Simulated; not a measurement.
Theory: DFT PBE, scalar-relativistic, plane waves, PAW. All cells share a 420 eV cutoff and Γ-centred k meshes spaced about 0.3 Å⁻¹ or finer (0.25 for metals, 2π included). No spin polarisation.

All energies are static (0 K, no zero-point motion).

Two relaxed structures of Si3As2:

A.

```cif
data_structure
_symmetry_space_group_name_H-M 'P-3m1'
_symmetry_Int_Tables_number 164
_cell_length_a 3.7421
_cell_length_b 3.7421
_cell_length_c 20.4030
_cell_angle_alpha 90.000
_cell_angle_beta 90.000
_cell_angle_gamma 120.000
_cell_volume 247.43
loop_
_atom_site_label
_atom_site_type_symbol
_atom_site_symmetry_multiplicity
_atom_site_Wyckoff_symbol
_atom_site_fract_x
_atom_site_fract_y
_atom_site_fract_z
_atom_site_occupancy
Si1 Si 2 d 0.33333 0.66667 0.52057 1
Si2 Si 2 d 0.66667 0.33333 0.36419 1
Si3 Si 2 c 0.00000 0.00000 0.05728 1
As1 As 2 c 0.00000 0.00000 0.68887 1
As2 As 2 d 0.33333 0.66667 0.11009 1
```

B.

```cif
data_structure
_symmetry_space_group_name_H-M 'R-3m:H'
_symmetry_Int_Tables_number 166
_cell_length_a 3.6409
_cell_length_b 3.6409
_cell_length_c 23.8727
_cell_angle_alpha 90.000
_cell_angle_beta 90.000
_cell_angle_gamma 120.000
_cell_volume 274.07
loop_
_atom_site_label
_atom_site_type_symbol
_atom_site_symmetry_multiplicity
_atom_site_Wyckoff_symbol
_atom_site_fract_x
_atom_site_fract_y
_atom_site_fract_z
_atom_site_occupancy
Si1 Si 6 c 0.66667 0.33333 0.73232 1
Si2 Si 3 a 0.00000 0.00000 0.00000 1
As1 As 6 c 0.00000 0.00000 0.78664 1
```

Question: Which is lower in energy, and by how much?

Answer: A is lower, by 266 meV/atom. A has space group P-3m1 (No. 164), 24.7 Å³/atom and a gap of 0.88 eV on its mesh; B has space group R-3m (No. 166), 18.3 Å³/atom and no gap. Counting As atoms around Si (those within 1.25 times the shortest such distance or 1.15 times the sum of covalent radii, 1.27 where that leaves under three; a plus sign parts nearer from farther groups; the shortest distance is added where it exceeds 1.18 times the sum of covalent radii; a slash parts the counts of unlike sites), A has Si 3/3+3 from 4.1 Å and B has Si 3/6 from 3.6 Å. A holds Si–Si nets (shortest 2.32 Å); in B the shortest Si–Si distance is 2.62 Å, near bonding range too. In A, Si on its first site is surrounded by 4 Si at 2.32–2.35 Å; Si on its second site is surrounded by 1 Si at 2.35 Å and 3 As at 2.42 Å; around As on its first site lie 3 Si at 2.42 Å; 2 more sites not described. In B, around Si on a site of symmetry 3m lie 3 As at 2.47 Å and 3 Si at 2.62 Å; Si on a site of symmetry -3m has 6 Si at 2.62 Å; As is surrounded by 3 Si at 2.47 Å. Both come from trial cells of a structure search.

No dispersion correction is applied, so the spacing and binding between layers, chains or molecules are poorly described (P-3m1, R-3m), and this can change margins and order among such cells. Kohn–Sham gaps at this level usually fall short of measured ones. With atoms moved at random, A came back. B had no clear such test and can be a saddle point.

Wall-clock times, where recorded: PBE cell relaxation (2 runs, 5 to 10 atoms), 87 s to 3.5 min each on one thread; PBE phonon run, 17 min on 3 threads. They ran on Intel Xeon Platinum 8259CL (Skylake/Cascade Lake). Launch command of the longest: `dft run input.yaml --threads 3 --pin off --max-ram 7680MiB --backend cpu --events-out ev --progress --plain --runs-dir out`. Each time covers all that its run computed. The hosts were shared with other jobs. The program was a development build.
